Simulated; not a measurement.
# What a trial cell of TlNiF3 relaxes into

Theory: DFT PBE, scalar-relativistic, plane waves, PAW. Cutoff 420 eV, Γ-centred k mesh, Gaussian smearing, collinear spin, first started from parallel moments.

A relaxed cell is given with its space group left out.

```xyz
10
Lattice="6.0488 0.0000 0.0000 -3.0244 5.2384 0.0000 0.0000 0.0000 5.3026" Properties=species:S:1:pos:R:3 pbc="T T T"
Tl    0.0000    3.4923    3.9770
Tl    3.0244    1.7461    1.3257
Ni    0.0000    0.0000    2.6513
Ni    0.0000    0.0000    0.0000
F     0.0000    1.5432    1.3257
F     4.7123    0.7716    3.9770
F     3.0244    3.6952    3.9770
F    -1.6879    4.4668    1.3257
F     1.6879    4.4668    1.3257
F     1.3365    0.7716    3.9770
```

The zero of energy is the elements' standard structures at the same level (F₂ as a molecule); no fitted shifts are applied.

Q: What space group does it have?

A: P6_3/mmc (No. 194). Conventional cell: a = 6.049 Å, c = 5.303 Å. Around Tl lie 6 F at 3.03 Å and 6 F at 3.29 Å (next Ni at 3.74 Å); Ni has 6 F at 2.03 Å and 2 Ni at 2.65 Å; around F lie 2 Ni at 2.03 Å.

Q: What is its formation energy per atom?

A: -1.722 eV/atom.

Q: Is it a metal?

A: No, the gap on the 6×6×6 mesh is 1.39 eV.

Q: What net moment does it keep?

A: 0.40 μB per atom, with site moments up to 1.63 μB.

The final run used a 6×6×6 mesh on its 10-atom cell and 0.02 eV smearing. Spin–orbit coupling is left out. The cell came from a trial start, so TlNiF3 may not exist in this structure.

Cost: 3 runs of about 10 core-minutes in all, on Arm Neoverse V2 (shared hosts).